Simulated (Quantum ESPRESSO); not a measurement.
Something may be wrong with this Quantum ESPRESSO 7.5 calculation of NbTe2.

The input pw.in:

```
&CONTROL
  calculation = 'scf'
  prefix = 'pwscf'
  outdir = './tmp'
  pseudo_dir = './pseudo'
  tprnfor = .true.
  disk_io = 'nowf'
/
&SYSTEM
  ibrav = 0
  nat = 3
  ntyp = 2
  ecutwfc = 82
  nbnd = 34
  occupations = 'smearing'
  smearing = 'gaussian'
  degauss = 0.07349864
  nspin = 2
  starting_magnetization(1) = 0.0769
  starting_magnetization(2) = 0
  tot_magnetization = 1
  nosym = .true.
/
&ELECTRONS
  conv_thr = 7.5d-07
  electron_maxstep = 75
  mixing_beta = 0.3
  mixing_ndim = 12
/
ATOMIC_SPECIES
Nb    92.9064 Nb.upf
Te   127.6000 Te.upf
CELL_PARAMETERS angstrom
   3.5887114700   -2.1999515200    0.0000000000
   3.5887114700    2.1999515200    0.0000000000
  -0.0035331300    0.0000000000    5.0608357300
ATOMIC_POSITIONS crystal
Nb     0.0000000000    0.0000000000    0.0000000000
Te     0.6879000000    0.6879000000    0.2889000000
Te     0.3121000000    0.3121000000    0.7111000000
K_POINTS automatic
2 2 2 0 0 0
HUBBARD {ortho-atomic}
U Nb-4d 4.0
```

Potentials or basis: PseudoDojo 0.4.1 SR PBEsol standard.

The run is started by

```console
$ OMP_NUM_THREADS=1 pw.x -in pw.in > pw.out
```

pw.out:

```text
This program is part of the open-source Quantum ESPRESSO suite
     for quantum simulation of materials; please cite
         "P. Giannozzi et al., J. Phys.:Condens. Matter 21 395502 (2009);
         "P. Giannozzi et al., J. Phys.:Condens. Matter 29 465901 (2017);
         "P. Giannozzi et al., J. Chem. Phys. 152 154105 (2020);
     in publications or presentations arising from this work. More details at

     G-vector sticks info
     --------------------
     sticks:   dense  smooth     PW     G-vecs:    dense   smooth      PW
     Sum        1453    1453    417                54071    54071    8129

     Using Slab Decomposition

     bravais-lattice index     =            0
     lattice parameter (alat)  =       7.9545  a.u.
     unit-cell volume          =     539.2628 (a.u.)^3
     number of atoms/cell      =            3
     number of atomic types    =            2
     number of electrons       =        45.00 (up:  23.00, down:  22.00)
     number of Kohn-Sham states=           34
     kinetic-energy cutoff     =      82.0000  Ry
     charge density cutoff     =     328.0000  Ry
     scf convergence threshold =      7.5E-07
     mixing beta               =       0.3000
[... 140 lines left out ...]
     SPIN  1
     eigenvalues:
       0.455  0.477  0.527  0.552  0.585
     eigenvectors (columns):
       0.000 -0.820 -0.408 -0.402 -0.000
      -0.000 -0.166  0.841 -0.515 -0.000
      -0.549 -0.000  0.000 -0.000  0.836
       0.000 -0.548  0.356  0.757  0.000
       0.836  0.000  0.000 -0.000  0.549
     occupation matrix ns (before diag.):
       0.497 -0.002 -0.000 -0.030 -0.000
      -0.002  0.532 -0.000 -0.014  0.000
      -0.000 -0.000  0.546  0.000  0.060
      -0.030 -0.014  0.000  0.526 -0.000
      -0.000  0.000  0.060 -0.000  0.494
     SPIN  2
     eigenvalues:
       0.079  0.101  0.105  0.206  0.289
     eigenvectors (columns):
       0.743 -0.000  0.668 -0.000 -0.027
      -0.433 -0.000  0.450 -0.000 -0.781
       0.000  0.728  0.000  0.686 -0.000
       0.510  0.000 -0.592 -0.000 -0.624
       0.000  0.686  0.000 -0.728  0.000
     occupation matrix ns (before diag.):
       0.091  0.012 -0.000 -0.007 -0.000
       0.012  0.212  0.000  0.095 -0.000
      -0.000  0.000  0.150 -0.000 -0.052
      -0.007  0.095 -0.000  0.170 -0.000
      -0.000 -0.000 -0.052 -0.000  0.156

     Number of occupied Hubbard levels =    3.3752

     Threshold (ethr) on eigenvalues was too large:
     Diagonalizing with lowered threshold

     Davidson diagonalization with overlap
     ethr =  6.29E-04,  avg # of iterations =  1.2

     total energy              =    -542.82269544 Ry
     estimated scf accuracy    <       0.28328051 Ry
[... 314 lines left out ...]
     iteration # 33     ecut=    82.00 Ry     beta= 0.30
     Davidson diagonalization with overlap
     ethr =  1.93E-08,  avg # of iterations =  2.0
```

Q: What happened, and what is wrong with the input?

A: The run was cut off at its time limit. The input holds a flaw that was put in on purpose: smearing far too wide (smearing = gaussian; width = 1).

Cost: the PBEsol+U single point behind this (3 atoms in its input) was stopped at its time limit after 3.3 min of wall time on one thread of Intel Xeon Platinum 8259CL (Skylake/Cascade Lake). The host was shared with other jobs, which can slow a run.
